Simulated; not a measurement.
Cu4Sn2RhS6: reading a single point

```
Cu S Sn Rh
1.0
     6.73454   -0.13612   -0.04747
     3.48530   -6.08739    0.11454
     2.28473    0.10542   -6.20326
Cu S Sn Rh
4 6 2 1
Direct
  0.24050 0.49640 0.51111
  0.77750 0.49518 0.99411
  0.35954 0.17749 0.03099
  0.55332 0.82889 0.54647
  0.74448 0.17108 0.90655
  0.95886 0.85388 0.36815
  0.60811 0.52462 0.37093
  0.12122 0.47842 0.89287
  0.47772 0.81247 0.87997
  0.26669 0.17536 0.40292
  0.10301 0.82577 0.97807
  0.91068 0.16281 0.52413
  0.83456 0.81053 0.73202
```

The numbers come from plane-wave PAW DFT: PBE, with U_eff = 2.78 eV on Cu d (all-electron-ortho-atomic projectors), collinear spin, 420 eV, 4×3×3 (shifted by 0.5, 0.5, 0.5 steps) k points, fermi-dirac occupations (width 0.0202 eV). Nothing was relaxed.

No atom carries over 0.3 μB, and the net moment is 0.63 μB a cell; the state need not be the lowest.

Task: Metal or insulator?

Result: It is a metal, with about 7 states/eV a cell as the mean within 0.25 eV of the Fermi level, mostly S p (39 %), Rh d (36 %) and Cu d (15 %).

Task: Where is the largest force?

Result: The largest is on Sn12: 2.76 eV/Å, components (-1.19, -2.28, 0.99). It makes 104° with the line to a nearest neighbour, S10 at 2.29 Å.

Task: Is the cell too large or too small?

Result: The pressure is 7.3 GPa (compression positive), so with the atoms held at these fractions the cell would first expand; the forces are large, so a full relaxation may end otherwise. The principal stresses 2.0, 7.6, 12.2 GPa differ, so its shape would change too.

Task: How is the charge shared?

Result: Bader charges in e: Cu +0.45, Sn +1.28 to +1.46, Rh -0.04, S -0.79 to -0.70. In the mean Sn gives up most and S takes most.

Origin: a cell with a point defect, so it need not be a known compound. Caveats: the k mesh is coarse if the cell is a metal; atoms or cell far from equilibrium.

Time and hardware: the run behind this (13 atoms in its input) needed 2.4 min of wall time on 2 threads (processor not recorded). The program was a development build.
